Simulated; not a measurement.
Relaxed sheet of LuSb:

```xyz
2
Lattice="4.1294 0.0000 0.0000 0.0000 4.1294 0.0000 0.0000 0.0000 28.0000" Properties=species:S:1:pos:R:3 pbc="T T F"
Lu    0.0000    0.0000   13.9996
Sb    2.0647    2.0647   14.0004
```

Theory: DFT PBE+D3(BJ), scalar-relativistic, plane waves, PAW. Settings: cutoff 420 eV, Γ-centred mesh 10×10×1 on the computed 2-atom cell, Gaussian smearing of 0.10 eV; no spin polarisation. The sheet is isolated along c (Coulomb cut-off).

Atoms relax at each strain; gaps are the least on the k mesh and, where one was run, the band path; stress is positive in compression; a small gap beside an unstrained semimetal counts as not resolved, since a crossing can lie between the k points. Unstrained, the gap is none (metal or semimetal) and the thickness 0.001 Å.

(1) How does it respond to biaxial strain?

Spin-orbit coupling is left out, which matters for the bands of heavy elements. The sheet is a generated trial structure of the square type, which may not exist. A slab's gap narrower than the smearing isn't settled. Gaps are read on the k points sampled, so a band crossing between them can be missed.

Results:

(1) 
| strain (%) | ΔE (meV/cell) | σxx (N/m) | σyy (N/m) | gap | thickness (Å) |
| --- | --- | --- | --- | --- | --- |
| -4 | 164.0 | 3.94 | 3.94 | none (metal or semimetal) | 0.249 |
| -2 | 39.5 | 1.92 | 1.92 | none (metal or semimetal) | 0.001 |
| +2 | 34.6 | -1.56 | -1.56 | none (metal or semimetal) | 0.001 |
| +4 | 131.0 | -2.77 | -2.77 | none (metal or semimetal) | 0.001 |
| +7 | 365.0 | -4.10 | -4.10 | not resolved | 0.001 |

The stresses at ±2 % give slopes of 87 (xx) and 87 N/m (yy), which are C11 + C12 and C22 + C12 of the sheet. The energy agrees: (ΔE₊ + ΔE₋)/(ε²·A) with A = 17.05 Å² is 174 N/m, against their sum of 174 N/m. Compression by 2 % costs more than stretching (39 against 35 meV), the usual anharmonicity of bonds.

Wall time of the runs with 2 atoms in the input, where recorded: PBE+D3(BJ) cell relaxation, 25 s; PBE+D3(BJ) relaxation (5 runs), 24 to 62 s each. They ran on 2 threads of Arm Neoverse V2. Launch command: `dft run input.yaml --threads 2 --pin off --max-ram 5632MiB --backend cpu --events-out ev --progress --plain --runs-dir out`. This isn't a like-for-like benchmark. The hosts were shared, and the program was a development build.
